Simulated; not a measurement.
Theory: DFT PBE, scalar-relativistic, plane waves, PAW. Settings: cutoff 420 eV, Γ-centred meshes spaced at most about 0.3 Å⁻¹, and about 0.25 Å⁻¹ or finer for metals (2π included), Gaussian smearing. No spin polarisation in the final relaxations.

Temperature and zero-point effects are left out.

Two relaxed structures of NaTaO₂:

A.

Space group Pmmn:1 (No. 59). a = 2.881 Å, b = 5.495 Å, c = 5.859 Å, α = 90.00°, β = 90.00°, γ = 90.00°
```json
{"atom": "Na", "site": "2a", "symmetry": "mm2", "x": "0.0000", "y": "0.0000", "z": "0.0701"}
{"atom": "Ta", "site": "2b", "symmetry": "mm2", "x": "0.0000", "y": "0.5000", "z": "0.4464"}
{"atom": "O", "site": "4e", "symmetry": "m..", "x": "0.0000", "y": "0.2392", "z": "0.7189"}
```

B.

Space group P6/mmm (No. 191). a = 3.697 Å, b = 3.697 Å, c = 6.324 Å, α = 90.00°, β = 90.00°, γ = 120.00°
```csv
atom,site,symmetry,x,y,z
Na,1a,6/mmm,0.0000,0.0000,0.0000
Ta,1b,6/mmm,0.0000,0.0000,0.5000
O,2d,-6m2,0.3333,0.6667,0.5000
```

**Question.** Which form is favoured at zero pressure, and by what margin per atom?

**Answer.** A is lower, by 0.73 eV/atom. A has space group Pmmn (No. 59), 11.6 Å³/atom and no gap on its mesh; B has space group P6/mmm (No. 191), 18.7 Å³/atom and no gap. Counting O atoms around Na and Ta (those within 1.25 times the shortest such distance or 1.15 times the sum of covalent radii; the shortest distance is added where it is long for a bond), A has Na 6, Ta 6 and B has Na 12 from 3.8 Å, Ta 6. The denser one is the lower, and pressure would at first widen the difference. In A, Na is surrounded by 6 O at 2.38–2.44 Å, 2 Na at 2.88 Å, 6 Ta at 3.18–3.52 Å and 4 Na at 3.21 Å; Ta has 6 O at 2.15–2.18 Å, 2 Ta at 2.88 Å, 4 Ta at 3.17 Å and 6 Na at 3.18–3.52 Å; O has 3 Ta at 2.15–2.18 Å and 3 Na at 2.38–2.44 Å. In B, around Na lie 2 Ta at 3.16 Å; Ta is surrounded by 6 O at 2.13 Å and 2 Na at 3.16 Å; O is surrounded by 3 Ta at 2.13 Å and 3 O at 2.13 Å. Both come from invented guesses. A third cell relaxed alike, in R-3m, lies 88 meV/atom below the lower of the two.

Spin–orbit coupling, which can matter for Ta, is left out. The zero gap of Pmmn may come from the functional, which often closes small gaps, or the cell may be a true semimetal. A magnetic state wasn't ruled out in cells without spin, among them Pmmn. Cells relaxed within their symmetry can be saddle points.

Cost: 3 of the runs behind this (PBE cell relaxation; inputs of 4 to 8 atoms) took 24 s to 3.5 min of wall time each, on one thread of AMD EPYC 7R43 (Zen 3). Launch command: `dft run input.yaml --threads 1 --pin off --max-ram 2560MiB --backend cpu --events-out ev --progress --plain --runs-dir out`. The hosts were shared, so the times are rough. The program was a development build.
